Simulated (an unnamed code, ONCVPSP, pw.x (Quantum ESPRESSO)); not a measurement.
# From atom to crystal: ONCV potential for rhenium

```json
{"Element": "Re", "Generator": "ONCVPSP 4.0.1.1 (patched build)", "Type": "optimised norm-conserving Vanderbilt (ONCV)", "Functional": "PBEsol", "Relativity": "scalar-relativistic", "Frozen core": "[Kr] 4d10 4f14", "Valence charge": "15", "Reference configuration": "5s2 5p6 5d5 6s2", "Partial waves": "5s+6s: rc 1.65 bohr, ncon 3, nbas 8, qcut 7.1 1/bohr, 2 projectors; 5p: rc 1.50 bohr, ncon 5, nbas 10, qcut 7.9 1/bohr, 2 projectors, debl 1.4 Ha; 5d: rc 2.30 bohr, ncon 3, nbas 7, qcut 8.1 1/bohr, 2 projectors, debl 3.1 Ha; f scattering state at 0.35 Ha: rc 2.15 bohr, ncon 4, nbas 8, qcut 5.1 1/bohr, 2 projectors, debl 2.6 Ha", "Local potential": "polynomial inside 1.50 bohr (lpopt 2, dvloc0 4 Ha)", "Core correction": "none"}
```

In the p channel the program set the typed energies aside and used -1.728, 0.250 Ha.

Atomic tests: cutoffs needed: 26 Ha and 42 Ha (the cutoffs (Ha) at which the residual kinetic energy of the hardest occupied pseudo-wave falls to 1 and 0.1 mHa per electron); ghost test: no bound ghost flagged; no localised positive-energy state flagged; largest excitation error: -16 meV (all-electron minus pseudo) for 5s2 5p6 5d4 6s0, out of 4 test configurations.

Crystal test: bcc Re in pw.x 7.5, no spin, 15³ k-points, Fermi–Dirac smearing 0.01 Ry, cutoffs 100/400 Ry. The reference is all-electron LAPW (unnamed code) with the same functional, mesh and smearing; V0 and B0 come from Birch–Murnaghan fits to the pressures at five volumes. Errors are pseudo minus all-electron; Δ is the rms difference of the E(V) curves that follow from these fits, minima aligned, over ±6 % about the mean V0. Mesh and smearing are coarse, so the numbers serve the comparison and aren't converged zero-temperature values; the lattice is a test structure that the element need not adopt.

All-electron: a0 = 3.087 Å (V0 = 14.71 Å³/atom), B0 = 377.2 GPa.

Q: How far does the potential miss the all-electron equation of state?

A: mean pressure error (GPa): -0.10; a0 (Å): 3.087; a0 error (%): -0.01; B0 error (%): +0.2; Δ (meV/atom): 0.3.

```csv
V (Å³/atom),P all-electron (GPa),P pseudo (GPa)
13.944,22.77,22.69
14.311,11.06,10.96
14.678,0.85,0.74
15.045,-8.06,-8.18
15.412,-15.82,-15.94
```

Q: At the middle volume, how do free energy and pressure move when the wave cutoff is lowered (ecutrho kept at four times it)?

A:

| cutoff (Ry) | shift of F (meV/atom) | shift of P (GPa) |
| --- | --- | --- |
| 45 | +758.6 | -40.36 |
| 60 | +29.4 | -3.30 |
| 80 | +5.5 | -0.22 |

The run at the middle volume (120 k-points, 7 iterations) took about 74 s on one core of a shared host (Neoverse-N1, 64 threads, 124 GiB, load 56).
